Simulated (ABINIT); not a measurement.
# AgAu (P4/mmm) in ABINIT: convergence with cutoff

Aim: find how far cutoff must go before the results for AgAu settle, at LDA. This setting moves, with any that are tied to it; all else stays.

Everything below comes from runs of ABINIT 10.8.3 (patched build). Logs are shortened: lines on timing, memory, paths and dates and some standing lists are left out, and cuts for length are marked. The log counts tension as positive stress, the text compression.

**1. The structure**

Symmetry: P4/mmm, No. 123, tetragonal system. The conventional cell has a = 2.918 Å, b = 2.918 Å, c = 4.190 Å, α = 90.00°, β = 90.00°, γ = 90.00°. Ag (site symmetry 4/mmm) has 4 Ag at 2.92 Å and 8 Au at 2.94 Å as nearest neighbours. Around Au (site symmetry 4/mmm) lie 4 Au at 2.92 Å and 8 Ag at 2.94 Å.

The cell was built by a generator and needn't be a form met in nature.

**2. With cutoff 6 Ha**

File run.abi:

```
# Pseudopotentials
pp_dirpath "./"
pseudos "Ag.hgh, Au.hgh"

# Structure
acell 3*1.0 Angstrom
rprim
     2.9180000000     0.0000000000     0.0000000000
     0.0000000000     2.9180000000     0.0000000000
     0.0000000000     0.0000000000     4.1895200000
ntypat 2
znucl 47 79
natom 2
typat 1 2
xred
     0.0000000000     0.0000000000     0.0000000000
     0.5000000000     0.5000000000     0.5000000000

# Plane-wave basis
ecut 6.0

# k points
kptopt 1
ngkpt 9 9 6
nshiftk 1
shiftk 0.0 0.0 0.0

# Exchange and correlation
ixc 7

# Bands and occupations
nband 5
occopt 4
tsmear 0.00183747

# SCF cycle
nstep 100
tolvrs 1.0e-10

# Output
iomode 3
prtwf 0
prtden 0
prteig 0
prtebands 0
```

Potentials or basis: HGH LDA.

Run with:

```console
$ abinit run.abi > log 2>&1
```

run.abo:

```text
.Version 10.8.3 of ABINIT
 Symmetries : space group P4/m m m (#123); Bravais tP (primitive tetrag.)
================================================================================
 Values of the parameters that define the memory need of the present run
     intxc =       0    ionmov =       0      iscf =       7    lmnmax =       6
     lnmax =       6     mgfft =      18  mpssoang =       3    mqgrid =    3001
     natom =       2  nloc_mem =       1    nspden =       1   nspinor =       1
    nsppol =       1      nsym =      16    n1xccc =       0    ntypat =       2
    occopt =       4   xclevel =       1
       mpw =         180          nfft =        4050          nkpt =          60
================================================================================
================================================================================

--------------------------------------------------------------------------------
------------- Echo of variables that govern the present computation ------------
--------------------------------------------------------------------------------
 -outvars: echo values of preprocessed input variables --------
            acell      1.8897261259E+00  1.8897261259E+00  1.8897261259E+00 Bohr
              amu      1.07868200E+02  1.96966540E+02
             ecut      6.00000000E+00 Hartree
                       outvar_i_n : Printing only first  50 k-points.
              ixc           7
                       outvar_i_n : Printing only first  50 k-points.
         kptrlatt        9    0    0      0    9    0      0    0    6
          kptrlen      4.75022724E+01
            natom           2
            nband           5
            ngfft          15      15      18
             nkpt          60
            nstep         100
             nsym          16
           ntypat           2
                       prtocc : prtvol=0, do not print more k-points.
           occopt           4
           prtden           0
        prtebands           0
           prteig           0
            prtwf           0
            rprim      2.9180000000E+00  0.0000000000E+00  0.0000000000E+00
                       0.0000000000E+00  2.9180000000E+00  0.0000000000E+00
                       0.0000000000E+00  0.0000000000E+00  4.1895200000E+00
          spgroup         123
           tolvrs      1.00000000E-10
           tsmear      1.83747000E-03 Hartree
            typat      1  2
                       outvars : Printing only first  50 k-points.
           xangst      0.0000000000E+00  0.0000000000E+00  0.0000000000E+00
                       1.4590000000E+00  1.4590000000E+00  2.0947600000E+00
            xcart      0.0000000000E+00  0.0000000000E+00  0.0000000000E+00
                       2.7571104177E+00  2.7571104177E+00  3.9585226995E+00
             xred      0.0000000000E+00  0.0000000000E+00  0.0000000000E+00
                       5.0000000000E-01  5.0000000000E-01  5.0000000000E-01
            znucl       47.00000   79.00000

================================================================================

 chkinp: Checking input parameters for consistency.

================================================================================
== DATASET  1 ==================================================================
[... 95 lines left out ...]
force_length_stats: {min:   0.00000000E+00, max:   0.00000000E+00, mean:   0.00000000E+00, }
...

 Integrated electronic density in atomic spheres:
 ------------------------------------------------
 Atom  Sphere_radius  Integrated_density
    1        2.00000          0.16055206
    2        2.00000          0.21221893
================================================================================

 ----iterations are completed or convergence reached----

 Mean square residual over all n,k,spin=   13.658E-08; max=  24.995E-06
 reduced coordinates (array xred) for    2 atoms
       0.000000000000      0.000000000000      0.000000000000
       0.500000000000      0.500000000000      0.500000000000
 rms dE/dt=  0.0000E+00; max dE/dt=  0.0000E+00; dE/dt below (all hartree)
    1       0.000000000000      0.000000000000      0.000000000000
    2       0.000000000000      0.000000000000      0.000000000000

 cartesian coordinates (angstrom) at end:
    1      0.00000000000000     0.00000000000000     0.00000000000000
    2      1.45900000000000     1.45900000000000     2.09476000000000

 cartesian forces (hartree/bohr) at end:
    1     -0.00000000000000    -0.00000000000000    -0.00000000000000
    2     -0.00000000000000    -0.00000000000000    -0.00000000000000
 frms,max,avg= 0.0000000E+00 0.0000000E+00   0.000E+00  0.000E+00  0.000E+00 h/b

 cartesian forces (eV/Angstrom) at end:
    1     -0.00000000000000    -0.00000000000000    -0.00000000000000
    2     -0.00000000000000    -0.00000000000000    -0.00000000000000
 frms,max,avg= 0.0000000E+00 0.0000000E+00   0.000E+00  0.000E+00  0.000E+00 e/A
 length scales=  1.889726125908  1.889726125908  1.889726125908 bohr
              =  1.000000000000  1.000000000000  1.000000000000 angstroms
 Fermi (or HOMO) energy (hartree) =   0.00207   Average Vxc (hartree)=  -0.23833
 Eigenvalues (hartree) for nkpt=  60  k points:
 kpt#   1, nband=  5, wtk=  0.00206, kpt=  0.0000  0.0000  0.0000 (reduced coord)
  -0.24710    0.13371    0.23539    0.52684    0.54122
      occupation numbers for kpt#   1
   2.00000    0.00000    0.00000    0.00000    0.00000
 prteigrs : prtvol=0 or 1, do not print more k-points.

--- !EnergyTerms
iteration_state     : {dtset: 1, }
comment             : Components of total free energy in Hartree
kinetic             :  3.38583339301270E-01
hartree             :  4.13649789066017E-03
xc                  : -3.79054603751164E-01
Ewald energy        : -5.84975206493657E-01
psp_core            : -2.94898886783985E-01
local_psp           :  2.37283602130944E-01
non_local_psp       : -3.25199705014310E-01
internal            : -1.00412496272024E+00
'-kT*entropy'       : -6.66916400432941E-06
total_energy        : -1.00413163188425E+00
total_energy_eV     : -2.73238136770094E+01
band_energy         : -2.34083973341005E-01
...

 Cartesian components of stress tensor (hartree/bohr^3)
  sigma(1 1)=  1.67854391E-03  sigma(3 2)=  0.00000000E+00
  sigma(2 2)=  1.67854391E-03  sigma(3 1)=  0.00000000E+00
  sigma(3 3)=  1.63161446E-03  sigma(2 1)=  0.00000000E+00

-Cartesian components of stress tensor (GPa)         [Pressure= -4.8924E+01 GPa]
- sigma(1 1)=  4.93844669E+01  sigma(3 2)=  0.00000000E+00
- sigma(2 2)=  4.93844669E+01  sigma(3 1)=  0.00000000E+00
- sigma(3 3)=  4.80037546E+01  sigma(2 1)=  0.00000000E+00

== END DATASET(S) ==============================================================
================================================================================

 -outvars: echo values of variables after computation  --------
            acell      1.8897261259E+00  1.8897261259E+00  1.8897261259E+00 Bohr
           etotal     -1.0041316319E+00
            fcart     -0.0000000000E+00 -0.0000000000E+00 -0.0000000000E+00
                      -0.0000000000E+00 -0.0000000000E+00 -0.0000000000E+00
            rprim      2.9180000000E+00  0.0000000000E+00  0.0000000000E+00
                       0.0000000000E+00  2.9180000000E+00  0.0000000000E+00
                       0.0000000000E+00  0.0000000000E+00  4.1895200000E+00
           strten      1.6785439119E-03  1.6785439119E-03  1.6316144559E-03
                       0.0000000000E+00  0.0000000000E+00  0.0000000000E+00
           xangst      0.0000000000E+00  0.0000000000E+00  0.0000000000E+00
                       1.4590000000E+00  1.4590000000E+00  2.0947600000E+00
             xred      0.0000000000E+00  0.0000000000E+00  0.0000000000E+00
                       5.0000000000E-01  5.0000000000E-01  5.0000000000E-01
 Calculation completed.
```

Wall time 1.2 s (1 thread of Arm Neoverse V2, shared host); peak memory 0.06 GiB.

What came out:

- Free energy: -27.3238 eV
- Band gap on the k mesh: none (metal or under the smearing width)
- Valence electrons inside the program's atomic spheres: Ag 0.16; Au 0.21

**3. With cutoff 7.5 Ha**

run.abi: that of step 2 with these lines changed.

```diff
@@ -19,3 +19,3 @@
 # Plane-wave basis
-ecut 6.0
+ecut 7.5
```

Potentials or basis: HGH LDA.

Run with:

```console
$ abinit run.abi > log 2>&1
```

It took 1.4 s on 1 thread of Arm Neoverse V2, shared host; peak memory 0.07 GiB.

It converged, with:

```
Free energy                                           : -27.3473 eV
Band gap on the k mesh                                : none (metal or under the smearing width)
Valence electrons inside the program's atomic spheres : Ag 0.16; Au 0.21
```

**4. With cutoff 9 Ha**

run.abi: that of step 3 with these lines changed.

```diff
@@ -19,3 +19,3 @@
 # Plane-wave basis
-ecut 7.5
+ecut 9.0
```

Run with:

```console
$ abinit run.abi > log 2>&1
```

It took 1.7 s on 1 thread of Arm Neoverse V2, shared host; peak memory 0.07 GiB.

It converged, with:

| Property | Result |
| --- | --- |
| Free energy | -27.3554 eV |
| Band gap on the k mesh | none (metal or under the smearing width) |
| Valence electrons inside the program's atomic spheres | Ag 0.17; Au 0.21 |

**5. With cutoff 10.5 Ha**

run.abi: that of step 4 with these lines changed.

```diff
@@ -19,3 +19,3 @@
 # Plane-wave basis
-ecut 9.0
+ecut 10.5
```

Run with:

```console
$ abinit run.abi > log 2>&1
```

Wall time 2.1 s (1 thread of Arm Neoverse V2, shared host); peak memory 0.07 GiB.

Results (log left out):

* Free energy: -27.3586 eV
* Band gap on the k mesh: none (metal or under the smearing width)
* Valence electrons inside the program's atomic spheres: Ag 0.17; Au 0.21

**6. With cutoff 13 Ha**

run.abi: that of step 5 with these lines changed.

```diff
@@ -19,3 +19,3 @@
 # Plane-wave basis
-ecut 10.5
+ecut 13.0
```

Potentials or basis: HGH LDA.

Run with:

```console
$ abinit run.abi > log 2>&1
```

Wall time 2.6 s (1 thread of Arm Neoverse V2, shared host); peak memory 0.07 GiB.

Results (log left out):

- Free energy: -27.3605 eV
- Band gap on the k mesh: none (metal or under the smearing width)
- Valence electrons inside the program's atomic spheres: Ag 0.17; Au 0.21

**7. With cutoff 15 Ha**

run.abi: that of step 6 with these lines changed.

```diff
@@ -19,3 +19,3 @@
 # Plane-wave basis
-ecut 13.0
+ecut 15.0
```

Run with:

```console
$ abinit run.abi > log 2>&1
```

Run time: 3.4 s. Hardware: 1 thread of Arm Neoverse V2, shared host; peak memory 0.07 GiB.

The run converged. Its results:

| Item | Value |
| --- | --- |
| Free energy | -27.3608 eV |
| Pressure | -48.7 GPa |
| Band gap on the k mesh | none (metal or under the smearing width) |
| Valence electrons inside the program's atomic spheres | Ag 0.16; Au 0.21 |

**8. With cutoff 17 Ha**

run.abi: that of step 7 with these lines changed.

```diff
@@ -19,3 +19,3 @@
 # Plane-wave basis
-ecut 15.0
+ecut 17.0
```

Run with:

```console
$ abinit run.abi > log 2>&1
```

Run time: 4.7 s. Hardware: 1 thread of Arm Neoverse V2, shared host; peak memory 0.07 GiB.

It converged, with:

```
Free energy                                           : -27.3610 eV
Pressure                                              : -48.7 GPa
Band gap on the k mesh                                : none (metal or under the smearing width)
Valence electrons inside the program's atomic spheres : Ag 0.17; Au 0.21
```

**9. With cutoff 20 Ha**

run.abi: that of step 8 with these lines changed.

```diff
@@ -19,3 +19,3 @@
 # Plane-wave basis
-ecut 17.0
+ecut 20.0
```

Potentials or basis: HGH LDA.

Run with:

```console
$ abinit run.abi > log 2>&1
```

Wall time 5.4 s (1 thread of Arm Neoverse V2, shared host); peak memory 0.07 GiB.

The run converged. Its results:

* Free energy: -27.3611 eV
* Pressure: -48.7 GPa
* Band gap on the k mesh: none (metal or under the smearing width)
* Valence electrons inside the program's atomic spheres: Ag 0.17; Au 0.21

**10. With cutoff 24 Ha**

run.abi: that of step 9 with these lines changed.

```diff
@@ -19,3 +19,3 @@
 # Plane-wave basis
-ecut 20.0
+ecut 24.0
```

Run with:

```console
$ abinit run.abi > log 2>&1
```

Wall time 7.4 s (1 thread of Arm Neoverse V2, shared host); peak memory 0.07 GiB.

The run converged. Its results:

* Free energy: -27.3612 eV
* Pressure: -48.7 GPa
* Band gap on the k mesh: none (metal or under the smearing width)
* Valence electrons inside the program's atomic spheres: Ag 0.17; Au 0.21

**11. Summary**

| cutoff | energy less the tightest run (meV/atom) | SCF cycles | CPU time (s) | peak memory (GiB) |
| --- | --- | --- | --- | --- |
| 6 Ha | 18.68 | 8 | 1.1 | 0.06 |
| 7.5 Ha | 6.93 | 8 | 1.3 | 0.07 |
| 9 Ha | 2.89 | 8 | 1.7 | 0.07 |
| 10.5 Ha | 1.26 | 8 | 2.1 | 0.07 |
| 13 Ha | 0.32 | 8 | 2.6 | 0.07 |
| 15 Ha | 0.16 | 9 | 3.4 | 0.07 |
| 17 Ha | 0.09 | 9 | 4.7 | 0.07 |
| 20 Ha | 0.03 | 9 | 5.4 | 0.07 |
| 24 Ha | 0.00 | 9 | 7.3 | 0.07 |

Against the tightest run, the energy stays within 1 meV/atom from 13 Ha on. The tightest run that finished is the yardstick and may itself not be fully converged.

Caveats: the pressure on the cell as given is tens of GPa; HGH potentials are hard and often keep d shells in the core, so these values are rough.
